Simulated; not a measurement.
MoW7, a cell with a point defect

```yaml
crystal:
  lattice:
    - [-3.04479, 3.08374, 2.99166]
    - [3.21351, 0.00401, 3.15637]
    - [3.14044, 3.26702, -3.07929]
  atoms:
    - { symbol: W, position: [0.97583, 0.95042, 0.97260] }
    - { symbol: W, position: [0.44197, 0.00357, 0.98348] }
    - { symbol: W, position: [0.50373, 0.00205, 0.48567] }
    - { symbol: W, position: [0.27985, 0.44132, 0.23424] }
    - { symbol: W, position: [0.99263, 0.99831, 0.49843] }
    - { symbol: Mo, position: [0.76557, 0.49549, 0.27281] }
    - { symbol: W, position: [0.75520, 0.44857, 0.76239] }
    - { symbol: W, position: [0.23567, 0.45688, 0.68642] }
```

Single point with PBE, no spin polarisation. Cutoff 420 eV, PAW datasets, 4×4×4 (shifted by 0, 0.5, 0 steps) k mesh, fermi-dirac filling (width 0.1 eV).

Task: Is the cell too large or too small?

Result: The pressure is 24.1 GPa (compression positive), so with the atoms held at these fractions the cell would first expand; the forces are large, so a full relaxation may end otherwise. The principal stresses 17.7, 19.7, 34.8 GPa differ, so its shape would change too.

Task: What is the formation energy?

Result: 0.46 eV an atom against the elements' usual phases (free molecules for gases, crystals otherwise, with no correction for O₂ or N₂), so at this geometry it isn't bound against them. Relaxing would lower it.

Task: Where is the largest force?

Result: The largest is on W2: 5.34 eV/Å, components (-4.75, 2.37, 0.60). It makes 141° with the line to a nearest neighbour, W1 at 2.45 Å, pointing away from it.

Task: Is there a gap?

Result: It is a metal, with about 4.8 states/eV a cell as the mean within 0.25 eV of the Fermi level, mostly W d (71 %) and Mo d (14 %).

Task: Which element gives electrons and which takes them?

Result: Bader charges in e: Mo +0.13, W -0.10 to +0.05. In the mean Mo gives up most and W takes most.

Task: What do density and ELF say about some of the short contacts?

Result: W–W at 2.45 Å: least valence density 0.72 e/Å³ and ELF 0.41 there. W–Mo at 2.51 Å: least valence density 0.61 e/Å³ and ELF 0.39 there. These are pseudo-fields; inside the PAW spheres they differ from the all-electron ones.

Origin: a cell with a point defect, so it need not be a known compound. Caveats: the k mesh is coarse if the cell is a metal; atoms or cell far from equilibrium.

The run behind this (8 atoms in its input) took 79 s on 2 threads (processor not recorded). The program was a development build.
